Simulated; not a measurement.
A generator proposed this cell of BeCd2S2.

```
Be Cd S
1.0
    -2.13865    2.13865    5.32001
     2.13865   -2.13865    5.32001
     2.13865    2.13865   -5.32001
Be Cd S
1 2 2
Direct
  0.00000 0.00000 0.00000
  0.37580 0.37580 0.00000
  0.62420 0.62420 0.00000
  0.75000 0.25000 0.50000
  0.25000 0.75000 0.50000
```

Level of theory: DFT PBE, scalar-relativistic, plane waves, PAW. Plane waves to 420 eV, a k mesh through Γ of 6×6×6 on the computed 5-atom cell and Gaussian smearing (0.10 eV); no spin polarisation.

Energies over the elements count from the elements' standard structures at the same level, with no fitted energy shifts.

Task: Estimate its pressure, forces and energy as it stands.

Result: The pressure is 11.0 GPa (the mean over three directions, positive in compression), the largest force is 0.89 eV/Å, and the energy is +0.68 eV/atom against the elements. The shortest distance is 2.52 Å.

Task: Is it a good guess?

Result: A fair one: relaxing gains about 0.10 eV/atom (the start's value is from the coarse mesh, so the gain is rough) in 15 ionic steps and ends at +0.58 eV/atom on the finer mesh. The symmetry stays I4/mmm (No. 139). The volume per atom grows by 14.5 %, from 19.5 to 22.3 Å³. The shortest distance goes from 2.52 Å (Cd–S) to 2.70 Å (Cd–S). The ratio c/a of the conventional cell changes by a factor of 1.11. Conventional cell: a = 4.324 Å, c = 11.924 Å. Around Be lie 8 Cd at 3.35 Å and 8 S at 3.68 Å; Cd has 4 S at 2.70 Å, 1 Cd at 2.74 Å and 4 Be at 3.35 Å; S is surrounded by 4 Cd at 2.70 Å, 4 S at 3.06 Å and 4 Be at 3.68 Å.

The last run used a 12×12×12 mesh for its 5-atom cell and Gaussian smearing of 0.10 eV. The reference form of S is held partly by dispersion forces, which this level lacks. The relaxation can't lower the symmetry of the start, and the grade says only how near the guess is to its own end. A structure relaxed within its symmetry needn't be a true minimum. Another cell of BeCd2S2 relaxed alike, in P6_3/mmc, lies 0.76 eV/atom lower, so this cell isn't the stable form at this level.

Wall time of the runs, where recorded: PBE single point (5 atoms), 4.9 s; PBE cell relaxation (3 runs, 5 to 10 atoms), 50 s to 2.7 min each. They ran on one thread of Intel Xeon Platinum 8259CL (Skylake/Cascade Lake). Launch command: `dft run input.yaml --threads 1 --pin off --max-ram 2560MiB --backend cpu --events-out ev --progress --plain --runs-dir out`. This isn't a like-for-like benchmark. The hosts were shared, so the times are rough. The program was a development build.
